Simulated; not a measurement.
System: Cs$_{2}$LiCeCl$_{6}$, a cell derived from the structure in space group 225 by a strain and random displacements, 10 atoms in the cell.

Level of theory: development build, PBE, all-electron LAPW, scalar-relativistic with a first-order correction to Dirac's equation for the inner shells, point nucleus.

k-mesh 2×2×2 Γ-centred; Fermi–Dirac smearing of 0.15 eV; no spin polarisation; no spin–orbit coupling.

```xyz
10
Lattice="-0.0215 5.4531 5.5125 5.3336 0.0696 5.4215 5.3727 5.4011 0.0305" Properties=species:S:1:pos:R:3:forces:R:3 pbc="T T T" pressure_GPa=0.20
Cs    8.6293    8.1185    9.8930    0.0380    0.0151   -0.0480
Cs    3.3716    2.7417    4.3211   -0.0591   -0.0272    0.0161
Li    5.9605    5.4243    7.0892    0.0289    0.0082   -0.2016
Ce    6.0203    5.3418    1.5402   -0.0655   -0.1166    1.8214
Cl    3.4207    5.3781    7.1840   -0.2787   -0.0331    0.0051
Cl    5.9346    5.4010    4.4914    0.0517   -0.0447   -0.4821
Cl    8.5555    5.5019    7.1220    0.2357   -0.0766   -0.0094
Cl    6.0123    2.7482    7.0471    0.0294    0.0296    0.0436
Cl    5.9453    7.9982    7.1256   -0.0019    0.2896    0.0346
Cl    5.9454    5.4902    9.8944    0.0216   -0.0442   -1.1798
```

Forces are in eV/Å.

| Quantity | Value |
| --- | --- |
| Largest force | 1.826 eV/Å on Ce4 |

The k-mesh is coarse, so these values belong to this mesh and can lie far from the converged ones. The open f shell is treated without spin here, so this is a model state and not the ground state.
